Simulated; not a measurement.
A plane-wave DFT run (scalar-relativistic PAW potentials unless the input names others): input and command.

```yaml
crystal:
  lattice:
    - [-2.7257462776, 2.7257462776, 2.6153024014]
    - [2.7257462776, -2.7257462776, 2.6153024014]
    - [2.7257462776, 2.7257462776, -2.6153024014]
  atoms:
    - { symbol: Ta, position: [0.1813913232, 0.6813913232, 0.8627826465] }
    - { symbol: Ta, position: [0.6813913232, 0.8186086768, 0.5] }
    - { symbol: Ta, position: [0.8186086768, 0.3186086768, 0.1372173535] }
    - { symbol: Ta, position: [0.3186086768, 0.1813913232, 0.5] }
    - { symbol: "N", position: [0.75, 0.75, 0.0] }
    - { symbol: "N", position: [0.25, 0.25, 0.0] }
basis:
  ecutwfc: 420
kpoints:
  mp_grid: { grid: [10, 9, 11] }
hamiltonian:
  xc: pbe
scf:
  occupations: { method: gaussian, width: 0.1 }
  max_iter: 80
output:
  forces: true
  eigenvalues: true
  stress: true
```

```bash
dft run input.yaml --threads 1 --pin off --max-ram 2560MiB --backend cpu --events-out ev --progress --plain --runs-dir out
```

Abridged log:
```
Basis set: ecut = 420 eV, 1529 PW (Γ), exchange–correlation on 64×64×64 points (8 copies of the dense FFT grid, shifted against one another)
Bands: 38, of which v1, the nominal top of the filled ones, is band 31 counted from 1 (30 counted from 0)
Symmetry: 2 space group operations
k-points: 496 of 990
SCF iter   1: F=—  HF=-40498.612567 eV  |F-HF|=—  |Δ(HF+E_count)|=         —  Δρ=8.94e-3  dr2=3.03e-2  ethr=1.77e-3  ⟨swp⟩=4.4  Hψ=73218  notcnv=0
SCF iter   2: F=—  HF=-40498.608450 eV  |F-HF|=—  |Δ(HF+E_count)|=   4.12e-3  Δρ=5.10e-3  dr2=1.18e-2  ethr=4.88e-5  ⟨swp⟩=1.0  Hψ=22816  notcnv=0
SCF iter   3: F=—  HF=-40498.605848 eV  |F-HF|=—  |Δ(HF+E_count)|=   2.60e-3  Δρ=6.24e-4  dr2=2.90e-4  ethr=1.90e-5  ⟨swp⟩=2.0  Hψ=23682  notcnv=0
SCF iter   4: F=—  HF=-40498.605782 eV  |F-HF|=—  |Δ(HF+E_count)|=   6.56e-5  Δρ=2.33e-4  dr2=4.69e-5  ethr=4.68e-7  ⟨swp⟩=2.0  Hψ=25406  notcnv=0
SCF iter   5: F=—  HF=-40498.605761 eV  |F-HF|=—  |Δ(HF+E_count)|=   2.05e-5  Δρ=7.53e-5  dr2=2.37e-6  ethr=7.57e-8  ⟨swp⟩=2.0  Hψ=25181  notcnv=0
SCF iter   6: F=—  HF=-40498.605761 eV  |F-HF|=—  |Δ(HF+E_count)|=   5.52e-8  Δρ=2.34e-5  dr2=2.36e-7  ethr=3.82e-9  ⟨swp⟩=2.0  Hψ=24720  notcnv=0
SCF iter   7: F=-40498.605761 eV  HF=-40498.605761 eV  |F-HF|=4.57e-9  |Δ(HF+E_count)|=   2.02e-8  Δρ=3.86e-6  dr2=1.13e-8  ethr=1.61e-10  ⟨swp⟩=9.1  Hψ=71390  notcnv=0
SCF 1 converged in 7 iterations: F = -40498.605761 eV  dr2 = 1.13e-8
SCF converged after 7 iterations
Free energy (F): -40498.605761 eV
Harris-Foulkes:  -40498.605761 eV  (|F-HF|=4.57e-9)
Internal energy: -40498.592773 eV  (E = F + TS)
E sigma→0 (E₀):  -40498.599267 eV
Entropy (-TS):   -0.012989 eV (-2.165 meV/atom)
Fermi energy:    20.294288 eV
--- Forces (eV/Å), atoms counted from 1 ---
  atom   1  Ta    -0.01445501    -0.01544378    -0.00037622
  atom   2  Ta     0.01551622    -0.01483797    -0.00085029
  atom   3  Ta     0.01445501     0.01544378     0.00037622
  atom   4  Ta    -0.01551622     0.01483797     0.00085029
  atom   5  N     -0.00308183    -0.00636359     0.00043728
  atom   6  N      0.00308183     0.00636359    -0.00043728
--- Stress (GPa, compression-positive) ---
       -0.058071       0.041063      -0.001715
        0.041063      -0.042879      -0.019133
       -0.001715      -0.019133       0.101414
  P = ⅓ Tr σ = 0.0002 GPa (0.002 kbar)
```

Task: Find the fault.

Result: The fault is a mesh that breaks the symmetry (kpoints.mp_grid.grid: [10, 10, 10] → [10, 9, 11], the first being the value of the sound run). Setting it back cures it. The log, from which this was withheld above, says: «Warning: crystal.symmetry: narrowed to the stabiliser of the k-point mesh — unitary ops 16 → 2; excluded 14 operations that carry a point of the 10×9×11 mesh (shift [0, 0, 0]) off the mesh (the run samples exactly the mesh kpoints.mp_grid names, as under crystal.symmetry.detect: false, and its converged state has the mesh's symmetry, not the crystal's; ε∞ …» The run converged all the same, with an energy at zero smearing 0.36 meV/atom above the reference's, pressure 0.00 GPa, largest force 0.021 eV/Å, no gap on the mesh, so convergence alone doesn't show that an input is right. A reference run on usual settings, whose relaxation ended at this geometry, converged, and the end of its own relaxation has pressure 0.00 GPa, largest force 0.001 eV/Å, no gap on the mesh.

It took 32 s on 1 thread of Intel(R) Xeon(R) 6975P-C (Granite Rapids), on a shared host, peak memory 1.2 GiB.